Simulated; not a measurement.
**CuSe (NiAs type): the equilibrium volume**

Aim: the volume at which the pressure of CuSe (NiAs type) vanishes. The start comes from a prototype table, not from a measured structure.

Computed with an electronic-structure code (DFT PBE, scalar-relativistic, plane waves, PAW, unless a step's input says otherwise).

4 further runs of the same task are left out: 1 that didn't finish, 3 set aside as unsound or not needed. Runs told in other sessions of the task aren't counted.

## 1. The starting structure

Symmetry: P6_3/mmc, No. 194, hexagonal system. Conventional cell: a = 4.019 Å, b = 4.019 Å, c = 5.601 Å, α = 90.00°, β = 90.00°, γ = 120.00°. Around Cu (site symmetry -3m) lie 6 Se at 2.71 Å and 2 Cu at 2.80 Å. Se (site symmetry -6m2) is surrounded by 6 Cu at 2.71 Å.

Coordinates:

```cif
data_structure
_symmetry_space_group_name_H-M 'P 1'
_symmetry_Int_Tables_number 1
_cell_length_a 4.0187
_cell_length_b 4.0187
_cell_length_c 5.6011
_cell_angle_alpha 90.000
_cell_angle_beta 90.000
_cell_angle_gamma 120.000
_cell_volume 78.34
loop_
_atom_site_label
_atom_site_type_symbol
_atom_site_fract_x
_atom_site_fract_y
_atom_site_fract_z
_atom_site_occupancy
Cu1 Cu 0.00000 0.00000 0.00000 1
Cu2 Cu 0.00000 0.00000 0.50000 1
Se1 Se 0.33333 0.66667 0.25000 1
Se2 Se 0.66667 0.33333 0.75000 1
```

The moments start at Cu 1.00 μB.

## 2. Full relaxation

Contents of input.yaml:

```yaml
crystal:
  lattice:
    - [4.0187067309, 0.0, 0.0]
    - [-2.0093533655, 3.4803021193, 0.0]
    - [0.0, 0.0, 5.6010933271]
  atoms:
    - { symbol: Cu, position: [0.0, 0.0, 0.0], spin: 1.0 }
    - { symbol: Cu, position: [0.0, 0.0, 0.5], spin: 1.0 }
    - { symbol: Se, position: [0.3333333333, 0.6666666667, 0.25] }
    - { symbol: Se, position: [0.6666666667, 0.3333333333, 0.75] }
basis:
  ecutwfc: 420
  ecutrho_ratio: 4
kpoints:
  mp_grid: { grid: [10, 10, 6] }
hamiltonian:
  xc: pbe
scf:
  occupations: { method: gaussian, width: 0.05 }
output:
  forces: true
  stress: true
  eigenvalues: true
  populations: true
magnetization:
  spin_polarized: true
relax:
  f_tol: 0.01
  max_steps: 60
  cell: { stress_tol: 0.04 }
```

On the command line:

```sh
$ dft run input.yaml --threads 2 --pin off --max-ram 2662MiB --backend cpu --events-out ev --progress --plain --runs-dir out
```

Log:

```text
Warning: RAYON_NUM_THREADS=2 ignored (pool sized by the plan → 2); use --threads N
Engine: dft, aarch64-unknown-linux-gnu
Pseudopotentials: kind: paw
Pseudopotential: Cu, paw, valence charge 19, recommended cutoff 420 eV (normal), Cu.paw
Pseudopotential: Se, paw, valence charge 16, recommended cutoff 420 eV (normal), Se.paw
Functional definition: PBE
  parameter kappa = 0.804
  parameter beta = 0.06672455060314922
  exchange = pbe_x(kappa = kappa, mu = beta*pi^2/3)
  correlation = pbe_c(beta = beta)
Crystal: 4 atoms, lattice volume = 78.339 Å³
Basis set: ecut = 420 eV, 1531 PW (Γ), exchange–correlation on 54×54×80 points (8 copies of the dense FFT grid, shifted against one another)
Bands: 44, of which v1, the nominal top of the filled ones, is band 35 counted from 1 (34 counted from 0)
Symmetry: 24 space group operations
Space group: P63/mmc (ITA 194), of the structure as read, at distance tolerance 4.3e-5 Å
Magnetic group: BNS 194.263 (UNI 1493), of the structure as read, at distance tolerance 4.3e-5 Å
k-points: 56 of 600
Non-local potential: Cu, projectors of the file, l = 0: 3, l = 1: 2, l = 2: 3, l = 3: 1
Non-local potential: Se, projectors of the file, l = 0: 2, l = 1: 2, l = 2: 3, l = 3: 1
PAW form: soft (Blöchl's): semilocal exchange-correlation on the pseudo side does not see the compensation charge
PAW one-centre angular grid: Cu, 590 points (default); XC on 64 Gauss nodes
PAW one-centre angular grid: Se, 590 points (default); XC on 64 Gauss nodes
Initial density: superposition of atomic densities (chi_scale 0.1, normalization cell)
Starting moments: Σ|m| = 2 μB on 2 of 4 sites
Initial wavefunctions: pseudopotential atomic-orbital guess
Functional: x = pbe(κ = 0.804, μ = 0.2195149727645171), c = pbe(β = 0.06672455060314922)
SCF iter   1: F=—  HF=-24190.582688 eV  |F-HF|=—  |Δ(HF+E_count)|=         —  Δρ=1.09e-1 (↑1.09e-1 ↓6.57e-2)  dr2=2.01e1  dr2_m=3.75e-1  M=1.504 μB ∫|m|=1.546 μB  β_m=0.30  ethr=3.10e-3  ⟨swp⟩=5.5  Hψ=17112  notcnv=0  defer=5
preconditioner: auto → Kerker (q_TF=auto, 2.678 Å⁻¹)  [metal: Δε(μ)=0.022 eV  Ē_g=8.931 eV  σ=0.050 eV  W_gap=0.24  n_scr=22 (ndim 8)  ℏωp=24.5 eV  f_vac=0.036  D(μ)=4.02/eV (n_scr^D=34)]
spin=Collinear: Kerker preconditioning applied to the charge; magnetization (m = ρ↑ − ρ↓) channel mixes plain (no charge-response kernel on spin).
SCF iter   2: F=—  HF=-24188.752343 eV  |F-HF|=—  |Δ(HF+E_count)|=    1.83e0  Δρ=7.12e-2 (↑4.05e-2 ↓7.12e-2)  dr2=4.32e-1  dr2_m=2.10e0  M=0.541 μB ∫|m|=0.597 μB  β_m=0.30  ethr=3.10e-3  ⟨swp⟩=2.7  Hψ=10647  notcnv=0  defer=328
SCF iter   3: F=—  HF=-24188.431646 eV  |F-HF|=—  |Δ(HF+E_count)|=   3.21e-1  Δρ=4.81e-2 (↑4.81e-2 ↓2.60e-2)  dr2=8.18e-1  dr2_m=9.35e-1  M=0.604 μB ∫|m|=0.652 μB  β_m=0.30  ethr=6.18e-4  ⟨swp⟩=2.6  Hψ=10577  notcnv=0  defer=317
SCF iter   4: F=—  HF=-24188.281786 eV  |F-HF|=—  |Δ(HF+E_count)|=   1.50e-1  Δρ=3.93e-2 (↑2.77e-2 ↓3.93e-2)  dr2=7.62e-2  dr2_m=7.97e-1  M=0.369 μB ∫|m|=0.423 μB  β_m=0.30  ethr=6.18e-4  ⟨swp⟩=2.6  Hψ=7184  notcnv=0  defer=317
SCF iter   5: F=—  HF=-24188.380116 eV  |F-HF|=—  |Δ(HF+E_count)|=   9.83e-2  Δρ=3.58e-2 (↑1.75e-2 ↓3.58e-2)  dr2=2.08e-1  dr2_m=5.05e-1  M=0.280 μB ∫|m|=0.331 μB  β_m=0.30  ethr=1.09e-4  ⟨swp⟩=2.0  Hψ=6903  notcnv=0  defer=308
SCF iter   6: F=—  HF=-24188.399019 eV  |F-HF|=—  |Δ(HF+E_count)|=   1.89e-2  Δρ=2.31e-2 (↑1.68e-2 ↓2.31e-2)  dr2=2.59e-2  dr2_m=2.86e-1  M=0.243 μB ∫|m|=0.287 μB  β_m=0.30  ethr=1.09e-4  ⟨swp⟩=2.0  Hψ=6655  notcnv=0  defer=308
Mixer restart at iter 6: flushing history
spin-set hold released at iteration 6 (site moments contracting): the magnetisation degrees of freedom join the quasi-Newton model from the next iteration; the mixer history was flushed
SCF iter   7: F=—  HF=-24188.411371 eV  |F-HF|=—  |Δ(HF+E_count)|=   1.24e-2  Δρ=1.59e-2 (↑1.47e-2 ↓1.59e-2)  dr2=2.36e-3  dr2_m=1.67e-1  M=0.207 μB ∫|m|=0.246 μB  β_m=0.65  ethr=3.71e-5  ⟨swp⟩=1.5  Hψ=5601  notcnv=0  defer=308
SCF iter   8: F=—  HF=-24188.470606 eV  |F-HF|=—  |Δ(HF+E_count)|=   5.92e-2  Δρ=1.15e-2 (↑6.21e-3 ↓1.15e-2)  dr2=1.52e-1  dr2_m=5.53e-3  M=0.065 μB ∫|m|=0.083 μB  β_m=0.48  ethr=3.37e-6  ⟨swp⟩=3.0  Hψ=10897  notcnv=0  defer=319
SCF iter   9: F=—  HF=-24188.434626 eV  |F-HF|=—  |Δ(HF+E_count)|=   3.60e-2  Δρ=1.81e-3 (↑1.81e-3 ↓8.09e-4)  dr2=2.66e-3  dr2_m=4.52e-4  M=0.048 μB ∫|m|=0.062 μB  β_m=0.74  ethr=3.37e-6  ⟨swp⟩=3.0  Hψ=11183  notcnv=0  defer=309
SCF iter  10: F=—  HF=-24188.435026 eV  |F-HF|=—  |Δ(HF+E_count)|=   3.99e-4  Δρ=1.06e-3 (↑1.06e-3 ↓6.58e-4)  dr2=1.37e-3  dr2_m=1.04e-4  M=0.027 μB ∫|m|=0.034 μB  β_m=0.86  ethr=3.37e-6  ⟨swp⟩=1.0  Hψ=5045  notcnv=0  defer=311
SCF iter  11: F=—  HF=-24188.434965 eV  |F-HF|=—  |Δ(HF+E_count)|=   6.10e-5  Δρ=2.44e-4 (↑1.57e-4 ↓2.44e-4)  dr2=4.78e-5  dr2_m=1.26e-5  M=0.009 μB ∫|m|=0.012 μB  β_m=0.93  ethr=1.96e-6  ⟨swp⟩=2.0  Hψ=6032  notcnv=0  defer=311
SCF iter  12: F=—  HF=-24188.434984 eV  |F-HF|=—  |Δ(HF+E_count)|=   1.93e-5  Δρ=1.24e-4 (↑6.12e-5 ↓1.24e-4)  dr2=4.39e-6  dr2_m=5.55e-6  M=0.005 μB ∫|m|=0.006 μB  β_m=0.94  ethr=6.83e-8  ⟨swp⟩=2.2  Hψ=6281  notcnv=0  defer=311
SCF iter  13: F=—  HF=-24188.434989 eV  |F-HF|=—  |Δ(HF+E_count)|=   5.08e-6  Δρ=2.92e-5 (↑2.92e-5 ↓1.69e-5)  dr2=4.02e-7  dr2_m=2.33e-7  M=0.001 μB ∫|m|=0.001 μB  β_m=0.86  ethr=6.28e-9  ⟨swp⟩=2.0  Hψ=7990  notcnv=0  defer=311
SCF iter  14: F=—  HF=-24188.434989 eV  |F-HF|=—  |Δ(HF+E_count)|=   1.08e-7  Δρ=9.12e-6 (↑7.70e-6 ↓9.12e-6)  dr2=1.15e-7  dr2_m=2.07e-8  M=0.000 μB ∫|m|=0.000 μB  β_m=0.93  ethr=1.43e-10  ⟨swp⟩=10.3  Hψ=23735  notcnv=0
SCF iter  15: F=—  HF=-24188.434989 eV  |F-HF|=—  |Δ(HF+E_count)|=   5.67e-8  Δρ=2.11e-6 (↑2.11e-6 ↓1.25e-6)  dr2=6.96e-9  dr2_m=1.03e-9  M=-0.000 μB ∫|m|=0.000 μB  β_m=0.96  ethr=1.43e-10  ⟨swp⟩=4.3  Hψ=15297  notcnv=0
SCF iter  16: F=-24188.434989 eV  HF=-24188.434989 eV  |F-HF|=1.96e-10  |Δ(HF+E_count)|=   4.94e-9  Δρ=7.61e-7 (↑7.61e-7 ↓5.97e-7)  dr2=1.70e-9  dr2_m=5.71e-11  M=-0.000 μB ∫|m|=0.000 μB  ethr=9.94e-12  ⟨swp⟩=3.1  Hψ=10821  notcnv=0
WARN: the starting moments were not kept: the SCF closed with an absolute magnetisation of 2.6e-5 μB, where they sum to 2 μB in size (2 sites). That is at most 0.1 of that sum. Measured as dr2_m measures the in/out step, that magnetisation stands 1.2e-10 eV from none, at or under the dr2_threshold of 1.0e-7 eV: it is no larger than a step whose dr2_m would equal this threshold. The system may hold no moment; this SCF shows only that its start led to no more than that. To try another start: raise the starting moments (crystal.atoms[].spin, magnetization.per_species, magnetization.initial_magnetization, or on a non-collinear deck that types none of these the spinor_matrix: blocks that start its atoms; where the total moment is fixed, keep their sum and leave initial_magnetization as it is; typed ones take the place of any that the run laid by itself, positive ones on a crystal's lanthanoids without a Hubbard term where scf.initial_density.shell_occupations: [] is typed) or, if the notice of its spin-set hold's release reads "site moments contracting" or "site moments show no strong build", lengthen the hold (scf.mixing.spin_hold: { on: { confirm: 4 } }). Each may lead to a state that holds a moment. A second SCF, from the converged charge density, with the starting moments and any scf.initial_density.shell_occupations laid on it anew, would have followed, and was not run: the deck does not ask for one (magnetization.retry_lost_moments is false, the default). To let it run, set magnetization.retry_lost_moments: true and run the deck again, where that key's refused combinations let it; where memory then withholds it, that run's warning says so.
SCF 1 converged in 16 iterations: F = -24188.434989 eV  dr2 = 1.70e-9
relax step   1: F+E_penalty+E_count = -24188.43498923 eV  Δ(F+E_penalty+E_count) = +0.000e0 eV  max|allowed force component| = 4.510e-17 eV/Å  Δτ_max = 0.0000 Å  P = -8.504 GPa  Ω = 78.339 Å³  (16 SCF iters, dr2 threshold 1.00e-7 eV, accepted)
[... 23 lines left out ...]
relax step   2: F+E_penalty+E_count = -24188.71931689 eV  Δ(F+E_penalty+E_count) = -2.843e-1 eV  max|allowed force component| = 4.510e-17 eV/Å  Δτ_max = 0.0000 Å  P = +1.784 GPa  Ω = 67.504 Å³  energy of the carried Pulay correction = +3.178e-3 eV  (11 SCF iters, dr2 threshold 4.00e-7 eV, accepted)
[... 15 lines left out ...]
relax step   3: F+E_penalty+E_count = -24188.72727079 eV  Δ(F+E_penalty+E_count) = -7.954e-3 eV  max|allowed force component| = 4.742e-17 eV/Å  Δτ_max = 0.0000 Å  P = -0.463 GPa  Ω = 69.122 Å³  energy of the carried Pulay correction = +2.674e-3 eV  (8 SCF iters, dr2 threshold 4.00e-7 eV, accepted)
[... 14 lines left out ...]
relax step   4: F+E_penalty+E_count = -24188.72826567 eV  Δ(F+E_penalty+E_count) = -9.949e-4 eV  max|allowed force component| = 6.014e-17 eV/Å  Δτ_max = 0.0000 Å  P = -0.062 GPa  Ω = 68.800 Å³  energy of the carried Pulay correction = +2.773e-3 eV  (6 SCF iters, dr2 threshold 4.00e-7 eV, accepted)
[... 13 lines left out ...]
relax step   5: F+E_penalty+E_count = -24188.72837096 eV  Δ(F+E_penalty+E_count) = -1.053e-4 eV  max|allowed force component| = 7.401e-17 eV/Å  Δτ_max = 0.0000 Å  P = +0.002 GPa  Ω = 68.743 Å³  energy of the carried Pulay correction = +2.791e-3 eV  (6 SCF iters, dr2 threshold 8.18e-8 eV, accepted)
[... 15 lines left out ...]
relax step   6: F+E_penalty+E_count = -24188.72464106 eV  Δ(F+E_penalty+E_count) = +3.730e-3 eV  max|allowed force component| = 6.476e-17 eV/Å  Δτ_max = 0.0000 Å  P = +0.025 GPa  Ω = 68.743 Å³  stress off target by 2.95e-2 GPa  SCF on the basis re-selected at this cell (its energy is not comparable with the rows above)  (9 SCF iters)
basis re-selected at this cell: Δ(F+E_penalty+E_count) = +3.730e-3 eV, ΔP = +0.023 GPa vs the last step (what re-selecting the basis moved, of the pressure what is left beyond the Pulay correction that the steps carried, after the strain that the cell walked since its last selection, with what the two solves' SCF thresholds leave and, on support functions, any second-order correction that the steps lacked; it is no measure of the basis error at this ecutwfc). The dense FFT grid was sized anew with the basis: this SCF ran on 27×27×36 points, the steps before it on 27×27×40, so part of this shift can come from that change (see relax.cell in the input reference). This SCF's stress stands 2.95e-2 GPa from its target on what of the cell is left free (relax.cell.stress_tol is 4.00e-2 GPa) and its largest allowed force component is 6.48e-17 eV/Å (relax.f_tol is 1.00e-2 eV/Å): within both
SCF converged after 9 iterations
Magnetization: 0.0000 μB (35.0000 up, 35.0000 down)
Absolute magnetization: 0.0000 μB (∫|ρ↑−ρ↓|, with the PAW one-centre terms)
Spin contamination: 0.0000 ħ² per cell (⟨S²⟩ above its minimum at these occupations)
Per-site moments (μB) at R_I (Å): [(-7.464301153529747e-12, 1.0715130057120792), (-7.46460535539813e-12, 1.0715130057120792), (2.919230283332704e-11, 1.0715130057120792), (2.9192374816414927e-11, 1.0715130057120792)]
Free energy (F): -24188.724641 eV
Harris-Foulkes:  -24188.724641 eV  (|F-HF|=1.09e-11)
Internal energy: -24188.721975 eV  (E = F + TS)
E sigma→0 (E₀):  -24188.723308 eV
Entropy (-TS):   -0.002666 eV (-0.667 meV/atom)
Fermi energy:    12.133747 eV
--- Per-component energies (eV) ---
  E_band       = -1546.659082
  E_kinetic    = 833.845039
  E_local      = -13855.338958  (includes V_loc(G=0)·N_el)
  E_nonlocal   = -399.198960
  E_hartree    = 6391.144036
  E_xc         = -385.202951
  E_vxc        = -424.510904  (∫ρ·V_xc dr)
  E_paw        = -7158.130650  (= ΣΔE_a)
  E_vpaw       = -483.743035  (= ΣTr[D̂ρ^β])
  E_aug_tail   = -0.000649  (compensation charges beyond the density's cutoff)
  E_ewald      = -9615.838881
  E_smearing   = -0.002666  (= −TS)
  E_closure    = -0.000000  (closes the sum)
  Σ components = -24188.724641   (vs F -24188.724641, Δ=0.00e0)
--- Forces (eV/Å), atoms counted from 1 ---
  atom   1  Cu     0.00000000    -0.00000000    -0.00000000
  atom   2  Cu     0.00000000     0.00000000     0.00000000
  atom   3  Se    -0.00000000     0.00000000     0.00000000
  atom   4  Se     0.00000000    -0.00000000     0.00000000
  max |Σ_I F_I| component: 4.63e-18 eV/Å
--- Stress (GPa, compression-positive) ---
        0.029459      -0.000000      -0.000000
       -0.000000       0.029459      -0.000000
       -0.000000      -0.000000       0.016752
  P = ⅓ Tr σ = 0.0252 GPa (0.252 kbar)
--- Band table (eV; the first three rows and the last of 112) ---
  k-point 0 ↑: bands = ["-100.4512", "-100.4485", "-57.8583", "-57.8334", "-57.8334", "-57.8303", "-57.8303", "-57.8215", "-35.9167", "-35.9167", "-35.9167", "-35.9167", "-35.9129", "-35.9129", "-35.9110", "-35.9110", "-35.9089", "-35.9088", "-2.6160", "-0.4982", "5.7747", "7.6187", "7.6187", "8.4675", "9.0382", "9.0382", "9.2984", "9.2984", "9.8016", "9.8016", "10.6997", "10.8150", "10.8150", "12.4512", "12.5404", "12.5404", "13.8857", "14.6501", "18.0846", "18.0846", "20.8894", "20.8894", "21.9575", "22.1091"]
[... 3 lines left out ...]
--- Relaxed structure (5 steps of the walk, 5 accepted, 1 SCFs on fresh bases) ---
  F+E_penalty+E_count = -24188.72464106 eV   max|allowed force component| = 6.476e-17 eV/Å   (the final SCF, on the basis selected at the relaxed cell)
  cell:  # Å, volume = 68.7430 Å³
    - [3.8695289213049473, 2.7796027883733996e-11, 0.0]
    - [-1.9347644606765457, 3.351110346514783, 0.0]
    - [0.0, 0.0, 5.301288785686283]
  atoms:
    - { symbol: Cu, position: [5.275308879740123e-34, 5.015007181156016e-34, -1.1461630982347262e-35] }
    - { symbol: Cu, position: [6.8973504576746535e-34, -4.4962133354408653e-35, 0.5] }
    - { symbol: Se, position: [0.3333333333333334, 0.666666666666667, 0.25] }
    - { symbol: Se, position: [0.6666666666666669, 0.3333333333333334, 0.7500000000000002] }
--- Löwdin populations: 4 sites ---
  site symbol       q [e]    m [muB]
     0     Cu     18.3479     0.0000
     1     Cu     18.3479     0.0000
     2     Se     16.4879     0.0000
     3     Se     16.4879     0.0000
  spilling = 0.004691 (of n_electrons = 70.000000)
```

It took 82 s on 2 threads of Arm Neoverse V1, shared host; peak memory 0.57 GiB.

Relaxation path:

| step | energy from step 1 (meV/atom) | largest force component (eV/Å) | pressure (GPa) | volume (Å³/atom) |
| --- | --- | --- | --- | --- |
| 1 | 0.0 | 0.000 | -8.50 | 19.585 |
| 2 | -71.1 | 0.000 | 1.78 | 16.876 |
| 3 | -73.1 | 0.000 | -0.46 | 17.281 |
| 4 | -73.3 | 0.000 | -0.06 | 17.200 |
| 5 | -73.3 | 0.000 | 0.00 | 17.186 |
| 6 | -72.4 | 0.000 | 0.03 | 17.186 |

Step 1 is the start. Step 6 repeats the geometry before it on a plane-wave basis chosen anew for the final cell, which shifts the energy by +0.9 meV/atom. The run keeps the 24 symmetry operations that it found, so it can't reach a distortion that breaks them.

This gives: volume 17.186 Å³/atom, pressure 0.03 GPa, no gap, no moment left.

## 3. Relaxing cell and atoms once more, on the mesh of the new cell

Contents of input.yaml:

```yaml
crystal:
  lattice:
    - [3.8695289213, 0.0, 0.0]
    - [-1.9347644607, 3.3511103465, 0.0]
    - [0.0, 0.0, 5.3012887857]
  atoms:
    - { symbol: Cu, position: [0.0, 0.0, 0.0], spin: 0.05 }
    - { symbol: Cu, position: [0.0, 0.0, 0.5], spin: 0.05 }
    - { symbol: Se, position: [0.3333333333, 0.6666666667, 0.25] }
    - { symbol: Se, position: [0.6666666667, 0.3333333333, 0.75] }
basis:
  ecutwfc: 420
  ecutrho_ratio: 4
kpoints:
  mp_grid: { grid: [10, 10, 6] }
hamiltonian:
  xc: pbe
scf:
  occupations: { method: gaussian, width: 0.05 }
output:
  forces: true
  stress: true
  eigenvalues: true
  populations: true
magnetization:
  spin_polarized: true
relax:
  f_tol: 0.01
  max_steps: 30
  cell: { stress_tol: 0.04 }
```

On the command line:

```sh
$ dft run input.yaml --threads 2 --pin off --max-ram 2662MiB --backend cpu --events-out ev --progress --plain --runs-dir out
```

Log (excerpt; [...] marks lines left out):

```text
Warning: RAYON_NUM_THREADS=2 ignored (pool sized by the plan → 2); use --threads N
[...]
Pseudopotentials: kind: paw
Pseudopotential: Cu, paw, valence charge 19, recommended cutoff 420 eV (normal), Cu.paw
Pseudopotential: Se, paw, valence charge 16, recommended cutoff 420 eV (normal), Se.paw
Functional definition: PBE
[...]
Crystal: 4 atoms, lattice volume = 68.743 Å³
Basis set: ecut = 420 eV, 1325 PW (Γ), exchange–correlation on 54×54×72 points (8 copies of the dense FFT grid, shifted against one another)
Bands: 43, of which v1, the nominal top of the filled ones, is band 35 counted from 1 (34 counted from 0)
Symmetry: 24 space group operations
Space group: P63/mmc (ITA 194), of the structure as read, at distance tolerance 4.1e-5 Å
Magnetic group: BNS 194.263 (UNI 1493), of the structure as read, at distance tolerance 4.1e-5 Å
k-points: 56 of 600
[...]
Starting moments: Σ|m| = 0.1 μB on 2 of 4 sites
[...]
WARN: the starting moments were not kept: the SCF closed with an absolute magnetisation of 8.8e-6 μB, where they sum to 0.1 μB in size (2 sites). That is at most 0.1 of that sum. Measured as dr2_m measures the in/out step, that magnetisation stands 1.4e-11 eV from none, at or under the [...]
--- Stress (GPa, compression-positive) ---
        0.029462       0.000000      -0.000000
        0.000000       0.029462      -0.000000
       -0.000000      -0.000000       0.016751
  P = ⅓ Tr σ = 0.0252 GPa (0.252 kbar)
--- Band table (eV; the first three rows and the last of 112) ---
[...]
--- Relaxed structure (1 steps of the walk, 1 accepted, 1 SCFs on fresh bases) ---
  F+E_penalty+E_count = -24188.72464106 eV   max|allowed force component| = 3.469e-17 eV/Å   (the final SCF, on the basis selected at the relaxed cell)
  cell:  # Å, volume = 68.7430 Å³
    - [3.869528921285915, 2.8867498537617638e-11, 0.0]
    - [-1.9347644606679575, 3.3511103464977645, 0.0]
    - [0.0, 0.0, 5.3012887857]
  atoms:
    - { symbol: Cu, position: [0.0, 0.0, 0.0] }
    - { symbol: Cu, position: [0.0, 0.0, 0.5000000000000001] }
    - { symbol: Se, position: [0.33333333333333337, 0.6666666666666669, 0.25000000000000006] }
    - { symbol: Se, position: [0.6666666666666667, 0.33333333333333337, 0.7500000000000001] }
--- Löwdin populations: 4 sites ---
  site symbol       q [e]    m [muB]
     0     Cu     18.3479    -0.0000
     1     Cu     18.3479    -0.0000
     2     Se     16.4879    -0.0000
     3     Se     16.4879    -0.0000
  spilling = 0.004691 (of n_electrons = 70.000000)
```

It took 25 s on 2 threads of Arm Neoverse V1, shared host; peak memory 0.53 GiB.

How the relaxation went:

| step | energy from step 1 (meV/atom) | largest force component (eV/Å) | pressure (GPa) | volume (Å³/atom) |
| --- | --- | --- | --- | --- |
| 1 | 0.0 | 0.000 | 0.03 | 17.186 |
| 2 | 0.0 | 0.000 | 0.03 | 17.186 |

Step 1 is the start. Step 2 repeats the geometry before it on a plane-wave basis chosen anew for the final cell, which leaves the energy as it was. The run keeps the 24 symmetry operations that it found, so it can't reach a distortion that breaks them.

Read off: volume 17.186 Å³/atom, pressure 0.03 GPa, a metal on this mesh, no moment left.

## 4. The cell, before and after

How the cell compares, before and after:

| cell as typed | before | after | change |
| --- | --- | --- | --- |
| a (Å) | 4.019 | 3.870 | -3.7 % |
| b (Å) | 4.019 | 3.870 | -3.7 % |
| c (Å) | 5.601 | 5.301 | -5.4 % |
| volume (Å³/atom) | 19.585 | 17.186 | -12.2 % |
| shortest distance (Å) | 2.710 | 2.598 | -4.1 % |
| space group | P6_3/mmc | P6_3/mmc | same |

## 5. Results

| quantity | value |
| --- | --- |
| volume | 17.186 Å³/atom |
| pressure | 0.03 GPa |
| conventional cell | a = 3.870 Å, b = 3.870 Å, c = 5.301 Å, α = 90.00°, β = 90.00°, γ = 120.00° |
| gap on the mesh | none (metal) |

What this shows: From the first run shown, the volume went from 19.58 to 17.19 Å³/atom (-12.2 %) in 2 runs, where the pressure is zero within 0.03 GPa. A run loses the moments it was seeded with; other starts can end magnetic.
